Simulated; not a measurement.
Runs of the program on CoCl2. All rows change the cell; the cell of one of them follows. The structure is cubic, space group Fm-3m (No. 225). The conventional cell has a = 6.124 Å, b = 6.124 Å, c = 6.124 Å, α = 90.00°, β = 90.00°, γ = 90.00°. Co (site symmetry m-3m) has 8 Cl at 2.65 Å as nearest neighbours. Around Cl (site symmetry -43m) lie 4 Co at 2.65 Å. The cell comes from a database or a generator and needn't be the stable form of this composition.

| level | U | gap on the mesh (eV) | pressure (GPa) | moment (μB) |
| --- | --- | --- | --- | --- |
| PBEsol+U | Co d U = 7 eV | 2.76 | (a) | 0.00 |
| PBEsol+U | Co d U = 6 eV | (c) | -0.3 | 0.00 |
| LDA+U | Co d U = 7 eV | 2.55 | (b) | 0.00 |
| LDA+U | Co d U = 3 eV | 1.59 | -5.6 | 0.00 |

Alike in all rows: task single point; potentials or basis built-in PAW; spin collinear, antiferromagnetic start; cell another cell of the same crystal, with 6 atoms; k mesh 5 × 5 × 5; cutoff (eV) 420; smearing gaussian 0.05 eV.

**Question.** Estimate the missing entries.

**Answer.** (a) 0.4; (b) -2.9; (c) 2.59.

Caveats: the magnetic or orbital state may not be the lowest; odd divisions of the mesh miss points on the zone boundary, where band edges often lie, so the gap on the mesh can be too wide; the PAW data sets come from PBE, with cores solved anew for the run's functional, which leaves a small shift of forces and pressure.

A k mesh can miss the band edges.

Not every run made on this cell is shown here.

Wall-clock times with 6 atoms in the input: LDA+U single point (2 runs), 5.3 to 23 s each on 2 threads of Arm Neoverse V1; PBEsol+U single point (2 runs), 16 to 22 s each on 2 threads of Arm Neoverse V2. Launch command: `dft run input.yaml --threads 2 --pin off --max-ram 5632MiB --backend cpu --events-out ev --progress --plain --runs-dir out`. The times give a sense of scale, and aren't a controlled comparison. The hosts were shared with other jobs. The program was a development build.
